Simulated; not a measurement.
**ThOs2 (MgCu2 type): other levels of theory at one geometry**

One table from this session's results is given with a row withheld; the runs are named, their logs left out.

Program: an electronic-structure code. Level of theory: DFT at several levels, plane waves, PAW. These are calculated values, not measurements.

### The starting structure

Symmetry: Fd-3m, No. 227, cubic system. The conventional cell has a = 7.723 Å, b = 7.723 Å, c = 7.723 Å, α = 90.00°, β = 90.00°, γ = 90.00°. Th (site symmetry -43m) is surrounded by 12 Os at 3.20 Å and 4 Th at 3.34 Å. Os (site symmetry -3m) has 6 Os at 2.73 Å as nearest neighbours.

As a file:

```cif
data_structure
_symmetry_space_group_name_H-M 'P 1'
_symmetry_Int_Tables_number 1
_cell_length_a 5.4611
_cell_length_b 5.4611
_cell_length_c 5.4611
_cell_angle_alpha 60.000
_cell_angle_beta 60.000
_cell_angle_gamma 60.000
_cell_volume 115.17
loop_
_atom_site_label
_atom_site_type_symbol
_atom_site_fract_x
_atom_site_fract_y
_atom_site_fract_z
_atom_site_occupancy
Th1 Th 0.75000 0.75000 0.75000 1
Th2 Th 0.50000 0.50000 0.50000 1
Os1 Os 0.12500 0.12500 0.12500 1
Os2 Os 0.62500 0.12500 0.12500 1
Os3 Os 0.12500 0.62500 0.12500 1
Os4 Os 0.12500 0.12500 0.62500 1
```

This cell comes from an earlier session at PBE: 19.195 Å³/atom at 0.00 GPa, on a 8×8×8 mesh, a metal on this mesh.

Levels to run: PBE+SOC; r²SCAN; PBEsol; LDA. Hardware: 4 threads of Arm Neoverse V1, shared host.

Set-up of the first run:

input.yaml

```yaml
crystal:
  lattice:
    - [0.0, 3.8616024174, 3.8616024174]
    - [3.8616024174, 0.0, 3.8616024174]
    - [3.8616024174, 3.8616024174, 0.0]
  atoms:
    - { symbol: Th, position: [0.75, 0.75, 0.75] }
    - { symbol: Th, position: [0.5, 0.5, 0.5] }
    - { symbol: Os, position: [0.125, 0.125, 0.125] }
    - { symbol: Os, position: [0.625, 0.125, 0.125] }
    - { symbol: Os, position: [0.125, 0.625, 0.125] }
    - { symbol: Os, position: [0.125, 0.125, 0.625] }
basis:
  ecutwfc: 420
  ecutrho_ratio: 4
kpoints:
  mp_grid: { grid: [8, 8, 8] }
hamiltonian:
  xc: pbe
scf:
  occupations: { method: gaussian, width: 0.05 }
output:
  forces: true
  stress: true
  eigenvalues: true
  populations: true
  hubbard: { sites: [{ species: Th, l: f }] }
  dos: { projected: true, de: 0.02 }
  write_density: true
  write_potential: true
  elf: true
  volumetric_format: npy
magnetization:
  noncollinear: true
  spin_orbit: true
```

Command:

```console
$ dft run input.yaml --threads 4 --pin off --max-ram 8192MiB --backend cpu --events-out ev --progress --plain --runs-dir out
```

Steps of the session up to this table: PBE+SOC; r²SCAN; PBEsol; LDA.

One of the session's tables, all rows but one given; the rest of the session is left out.

| level | pressure (GPa) |
| --- | --- |
| PBE | 0.0 |
| LDA | -10.7 |
| PBEsol | -7.2 |
| PBE+SOC | 0.6 |
| r²SCAN | ? |

Estimate the missing values for r²SCAN.

**Answer.** pressure (GPa): -2.5. In the column «pressure (GPa)» it lies between PBEsol (-7.2) and PBE (0.0).

The pressure runs from -10.7 GPa (LDA) to 0.6 GPa (PBE+SOC); a negative pressure means that level wants a smaller cell, a positive one a larger cell. Total energies of different levels have different zeros and can't be compared.

Wall times with 6 atoms in the input: LDA single point, 3.9 s; PBEsol single point, 4.1 s; r2SCAN single point, 10 s; PBE single point, 27 s; PBE single point with spin-orbit coupling, 47 s. They ran on 4 threads of Arm Neoverse V1. Each time covers all that its run computed. The machines were shared with other jobs. The program was a development build.
